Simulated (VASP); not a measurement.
Wanted: the native input for a VASP 6.6.1 run.

```yaml
Task: electric field gradients
Functional: PBE
Potentials_or_basis: VASP PAW PBE potentials, release 64 (Tl_d, F)
Cutoff: 520 eV
k_mesh: 10 × 10 × 6
Occupations: fermi-dirac, width 0.08 eV
Spin: no spin polarisation
Dipole_correction: no
Further_INCAR_settings: ALGO = Fast; EDIFF = 1e-08; NBANDS = 28
```

The structure of TlF lies in POSCAR:

```
TlF
1.0
    4.4599039089      0.0000000000      0.0000000000
   -2.2299519545      3.8623900835      0.0000000000
    0.0000000000      0.0000000000      6.7691131709
Tl F
2 2
Direct
    0.3333333333      0.6666666667     -0.0068112764
    0.6666666667      0.3333333333      0.4931887236
    0.3333333333      0.6666666667      0.3828112764
    0.6666666667      0.3333333333      0.8828112764
```

The cell comes from a database or a generator and needn't be the stable form of this composition.

These files were run (other wordings do the same):

INCAR

```
SYSTEM = TlF
PREC = Accurate ; ENCUT = 520
EDIFF = 1E-8 ; ISMEAR = -1
SIGMA = 0.08 ; LREAL = .FALSE.
LASPH = .TRUE. ; NELM = 100
ALGO = Fast ; ISIF = 2
LWAVE = .FALSE. ; LCHARG = .FALSE.
GGA = PE ; LEFG = .TRUE.
NBANDS = 28
```

KPOINTS

```
Automatic mesh
0
G
  10 10 6
  0 0 0
```

Potentials or basis: VASP PAW PBE potentials, release 64 (Tl_d, F).

Launch:

```bash
$ cat potpaw_PBE.64/Tl_d/POTCAR potpaw_PBE.64/F/POTCAR > POTCAR
$ mpirun -np 1 vasp_std > vasp.out
```

Results of the run:

```yaml
Pressure: -0.1 GPa
Largest_force: 0.004 eV/Å
Band_gap_on_the_k_mesh: 3.39 eV, indirect (least direct gap 3.49 eV)
```

Caveat: spin-orbit coupling is left out, which as a rule narrows the gap of such compounds by several tenths of an eV.

Run time: 2.3 min on 1 thread of Intel(R) Xeon(R) Platinum 8488C (Sapphire Rapids) (shared host), peak memory 0.33 GiB.
